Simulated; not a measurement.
Input, command and steps of a relaxation.

```yaml
crystal:
  lattice:
    - [4.9797885983, 0.0, 0.0]
    - [0.0, 4.9797885983, 0.0]
    - [0.0, 0.0, 4.9797885983]
  atoms:
    - { symbol: Ti, position: [0.134, 0.134, 0.134] }
    - { symbol: Ti, position: [0.366, 0.866, 0.634] }
    - { symbol: Ti, position: [0.634, 0.366, 0.866] }
    - { symbol: Ti, position: [0.866, 0.634, 0.366] }
    - { symbol: W, position: [0.8445, 0.8445, 0.8445] }
    - { symbol: W, position: [0.6555, 0.1555, 0.3445] }
    - { symbol: W, position: [0.3445, 0.6555, 0.1555] }
    - { symbol: W, position: [0.1555, 0.3445, 0.6555] }
basis:
  ecutwfc: 420
kpoints:
  mp_grid: { grid: [4, 4, 4] }
hamiltonian:
  xc: pbe
scf:
  occupations: { method: gaussian, width: 0.1 }
  lower_state_search: "off"
output:
  forces: true
  stress: true
  eigenvalues: true
relax:
  adjacent_minimum: "off"
  f_tol: 0.04
  max_steps: 70
  cell: { stress_tol: 0.4 }
```

```bash
dft run input.yaml --threads 1 --pin off --max-ram 2560MiB --backend cpu --events-out ev --progress --plain --runs-dir out
```

Theory: DFT PBE, scalar-relativistic, plane waves, PAW.

Of 5 frames 5 are shown, positions in Å and forces in eV/Å; the SCF threshold varies from step to step. Steps run on the plane waves of an earlier cell, with a Pulay correction in the pressure. The basis is chosen afresh for the last frame, the zero of the energies, and at times for earlier ones too; energy and pressure step there, also at an unchanged geometry.

```xyz
8
Lattice="4.9798 0.0000 0.0000 0.0000 4.9798 0.0000 0.0000 0.0000 4.9798" Properties=species:S:1:pos:R:3:forces:R:3 pbc="T T T" step=1 free_energy_over_end_meV_per_atom=128.72 pressure_GPa=16.31
Ti    0.6673    0.6673    0.6673    0.7182    0.7182    0.7182
Ti    1.8226    4.3125    3.1572   -0.7182   -0.7182    0.7182
Ti    3.1572    1.8226    4.3125    0.7182   -0.7182   -0.7182
Ti    4.3125    3.1572    1.8226   -0.7182    0.7182   -0.7182
W     4.2054    4.2054    4.2054    0.8475    0.8475    0.8475
W     3.2643    0.7744    1.7155   -0.8475   -0.8475    0.8475
W     1.7155    3.2643    0.7744    0.8475   -0.8475   -0.8475
W     0.7744    1.7155    3.2643   -0.8475    0.8475   -0.8475
8
Lattice="5.2113 0.0000 0.0000 0.0000 5.2113 0.0000 0.0000 0.0000 5.2113" Properties=species:S:1:pos:R:3:forces:R:3 pbc="T T T" step=2 free_energy_over_end_meV_per_atom=34.98 pressure_GPa=-9.47
Ti    0.7501    0.7501    0.7501    0.0975    0.0975    0.0975
Ti    1.8555    4.4612    3.3558   -0.0975   -0.0975    0.0975
Ti    3.3558    1.8555    4.4612    0.0975   -0.0975   -0.0975
Ti    4.4612    3.3558    1.8555   -0.0975    0.0975   -0.0975
W     4.4747    4.4747    4.4747   -0.0603   -0.0603   -0.0603
W     3.3422    0.7366    1.8691    0.0603    0.0603   -0.0603
W     1.8691    3.3422    0.7366   -0.0603    0.0603    0.0603
W     0.7366    1.8691    3.3422    0.0603   -0.0603    0.0603
8
Lattice="5.1281 0.0000 0.0000 0.0000 5.1281 0.0000 0.0000 0.0000 5.1281" Properties=species:S:1:pos:R:3:forces:R:3 pbc="T T T" step=3 free_energy_over_end_meV_per_atom=3.20 pressure_GPa=-2.01
Ti    0.7405    0.7405    0.7405    0.1183    0.1183    0.1183
Ti    1.8236    4.3876    3.3045   -0.1183   -0.1183    0.1183
Ti    3.3045    1.8236    4.3876    0.1183   -0.1183   -0.1183
Ti    4.3876    3.3045    1.8236   -0.1183    0.1183   -0.1183
W     4.3945    4.3945    4.3945   -0.0154   -0.0154   -0.0154
W     3.2976    0.7336    1.8304    0.0154    0.0154   -0.0154
W     1.8304    3.2976    0.7336   -0.0154    0.0154    0.0154
W     0.7336    1.8304    3.2976    0.0154   -0.0154    0.0154
8
Lattice="5.1073 0.0000 0.0000 0.0000 5.1073 0.0000 0.0000 0.0000 5.1073" Properties=species:S:1:pos:R:3:forces:R:3 pbc="T T T" step=4 free_energy_over_end_meV_per_atom=0.32 pressure_GPa=0.04
Ti    0.7513    0.7513    0.7513    0.0224    0.0224    0.0224
Ti    1.8024    4.3560    3.3049   -0.0224   -0.0224    0.0224
Ti    3.3049    1.8024    4.3560    0.0224   -0.0224   -0.0224
Ti    4.3560    3.3049    1.8024   -0.0224    0.0224   -0.0224
W     4.3742    4.3742    4.3742   -0.0233   -0.0233   -0.0233
W     3.2868    0.7331    1.8205    0.0233    0.0233   -0.0233
W     1.8205    3.2868    0.7331   -0.0233    0.0233    0.0233
W     0.7331    1.8205    3.2868    0.0233   -0.0233    0.0233
8
Lattice="5.1073 0.0000 0.0000 0.0000 5.1073 0.0000 0.0000 0.0000 5.1073" Properties=species:S:1:pos:R:3:forces:R:3 pbc="T T T" step=5 free_energy_over_end_meV_per_atom=0.00 pressure_GPa=0.03
Ti    0.7513    0.7513    0.7513    0.0224    0.0224    0.0224
Ti    1.8024    4.3560    3.3049   -0.0224   -0.0224    0.0224
Ti    3.3049    1.8024    4.3560    0.0224   -0.0224   -0.0224
Ti    4.3560    3.3049    1.8024   -0.0224    0.0224   -0.0224
W     4.3742    4.3742    4.3742   -0.0233   -0.0233   -0.0233
W     3.2868    0.7331    1.8205    0.0233    0.0233   -0.0233
W     1.8205    3.2868    0.7331   -0.0233    0.0233    0.0233
W     0.7331    1.8205    3.2868    0.0233   -0.0233    0.0233
```

The start puts this composition into another compound's structure type, which needn't suit it. At the end the space group is P2_13 (tolerance 0.05 Å).

The run took 41 s on 1 thread of Arm Neoverse V2 (shared host), peak memory 0.39 GiB.

The k mesh is coarse. Spin–orbit coupling is left out, which can shift energies with elements as heavy as these.